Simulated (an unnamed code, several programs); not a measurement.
MgCdSe2, ordered on the wurtzite lattice (P3m1) with 4 atoms a cell, relaxed with PBE in the unnamed code (plane waves, PAW): the symmetry is P3m1 (No. 156, trigonal); conventional cell a = 4.321 Å, c = 7.009 Å, 28.34 Å³ an atom. Mg is surrounded by 4 Se at 2.61 Å; Cd is surrounded by 4 Se at 2.67–2.68 Å; Se is surrounded by 1 Mg at 2.61 Å and 3 Cd at 2.67 Å; Se is surrounded by 3 Mg at 2.61 Å and 1 Cd at 2.68 Å. The cell was then scaled with its shape and fractional coordinates held, which makes it stiffer than a relaxed compression. No spin polarisation and no zero-point or thermal motion; the cell was built from a prototype and may be hypothetical.

```
V (Å³/atom)  E (meV/atom)
     26.638         15.90
     27.488          3.73
     28.338          0.00
     30.039         12.99
```

Task: Pass a cubic E = c₀ + c₁u + c₂u² + c₃u³, with u = V − 28.126 Å³, through these points.

Result: c₀ = 0.21, c₁ = -2.065, c₂ = 5.207, c₃ = -0.3314 (meV and Å³).

Task: Where is the minimum, and what bulk modulus follows?

Result: dE/du = 0 at u = +0.202, so V₀ = 28.33 Å³. B = V₀ d²E/dV² = 28.33 × (2c₂ + 6c₃u) = 28.33 × 10.011 = 284 meV/Å³, and 1 meV/Å³ is 0.16022 GPa: 45 GPa. A third-order Birch-Murnaghan fit to all five points gives 28.33 Å³ and 45 GPa.

Task: Predict the energy and the pressure at the withheld volume, 29.188 Å³.

Result: With u = +1.062: E ≈ 3.49 meV and P = −dE/dV ≈ -1.26 GPa. The run gives 3.44 meV and, from its stress, -1.26 GPa.

Cost: 5 of the runs behind this (PBE single point; inputs of 4 atoms) took 4.2 to 4.9 s of wall time each (median 4.7 s), on 2 threads of Arm Neoverse V1. Launch command: `dft run input.yaml --threads 2 --pin off --max-ram 2764MiB --backend cpu --events-out ev --progress --plain --runs-dir out`. The hosts were shared, so the times are rough. The unnamed code was a development build.
